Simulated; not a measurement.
Crystal: AlCl.

```
Al Cl
1.0
     0.00000    2.84863    2.84863
     2.84863    0.00000    2.84863
     2.84863    2.84863    0.00000
Al Cl
1 1
Direct
  0.50000 0.50000 0.50000
  0.00000 0.00000 0.00000
```

The cell was built by a generator and needn't be a form met in nature.

```yaml
Program: an electronic-structure code
Task: relaxation of cell and atoms
Functional: BLYP
Potentials_or_basis: built-in PAW
Cutoff: "420 eV (not typed: the program's choice for these potentials)"
k_mesh: 8 × 8 × 8
Occupations: fermi-dirac, width 0.05 eV
Spin: no spin polarisation
```

At the start: volume 23.12 Å³/atom.

Task: How do energy, volume and symmetry change on relaxing?

Result: It ends after 7 steps and the volume is 31.69 Å³/atom (+37.1 %); space group Fm-3m (No. 225, to 0.05 Å).

Step by step:
| step | energy change (eV) | largest force (eV/Å) | volume (Å³) |
| --- | --- | --- | --- |
| 1 | 0.0000 | 0.0000 | 46.23 |
| 2 | -0.2826 | 0.0000 | 53.33 |
| 3 | -0.3796 | 0.0000 | 60.20 |
| 4 | -0.3872 | 0.0000 | 63.13 |
| 5 | -0.3906 | 0.0000 | 63.13 |
| 6 | -0.3906 | 0.0000 | 63.37 |
| 7 | -0.3906 | 0.0000 | 63.37 |

Final structure:
```cif
data_structure
_symmetry_space_group_name_H-M 'P 1'
_symmetry_Int_Tables_number 1
_cell_length_a 4.4751
_cell_length_b 4.4751
_cell_length_c 4.4751
_cell_angle_alpha 60.000
_cell_angle_beta 60.000
_cell_angle_gamma 60.000
_cell_volume 63.37
loop_
_atom_site_label
_atom_site_type_symbol
_atom_site_fract_x
_atom_site_fract_y
_atom_site_fract_z
_atom_site_occupancy
Al1 Al 0.50000 0.50000 0.50000 1
Cl1 Cl 0.00000 0.00000 0.00000 1
```

Caveat: the volume moved by over 15 %; the plane-wave basis is chosen anew once the cell has moved, so the energies of steps on either side of that aren't comparable; the PAW data sets come from PBE, with cores solved anew for the run's functional, which leaves a small shift of forces and pressure.

The BLYP cell relaxation behind this (2 atoms in its input) took 5.7 s on 2 threads of Arm Neoverse V1, with a peak memory of 0.3 GiB. The command was `dft run input.yaml --threads 2 --pin off --max-ram 5632MiB --backend cpu --events-out ev --progress --plain --runs-dir out`. The host was shared, and the program was a development build.
